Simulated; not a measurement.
Steps from a short run of molecular dynamics on a 1×1×1 supercell (4 atoms) of Mg2TeS (ordering on zincblende), relaxed with r2SCAN; forces from r2SCAN, 4×4×4 mesh, Fermi-Dirac smearing of 0.112 eV, constant energy and volume (NVE), started at 1300 K. Computed, non-magnetic; the trajectory is short and the cell small, so nothing here is a converged average. The structure comes from a prototype and may be hypothetical.

Cell vectors in Å:
```
 2.1375  1.2341  7.0422
-2.1375  1.2341  7.0422
 0.0000 -2.4681  7.0422
```

Question: At 9 fs the positions in Å are
```
S    0.036  -0.056  -0.076
Te   0.015   0.004  10.603
Mg  -0.091   0.014  13.412
Mg  -0.034   0.038   2.513
```
What are the forces, and how far does the free energy (smearing included) lie above that of step 0, with the atoms on their sites?

Answer: 25.5 meV an atom; forces in eV/Å:
```
S   -0.441   0.271   0.617
Te  -0.267   0.176   0.229
Mg   0.413  -0.213  -0.089
Mg   0.295  -0.235  -0.758
```

Question: At 18 fs the positions in Å are
```
S    0.062  -0.105  -0.115
Te   0.028   0.009  10.598
Mg  -0.169   0.021  13.425
Mg  -0.058   0.068   2.579
```
What are the forces, and how far does the free energy (smearing included) lie above that of step 0, with the atoms on their sites?

Answer: 75.4 meV an atom; forces in eV/Å:
```
S   -0.735   0.447   0.941
Te  -0.502   0.332   0.419
Mg   0.692  -0.334  -0.216
Mg   0.546  -0.445  -1.144
```

Run time: the r2SCAN dynamics run behind this (4 atoms in its input) was stopped at its time limit after 7.7 min of wall time on 4 threads (processor not recorded). Launch command: `dft run input.yaml --threads 4 --pin off --max-ram 3686MiB --backend cpu --events-out ev --progress --plain --runs-dir out`. The program was a development build.
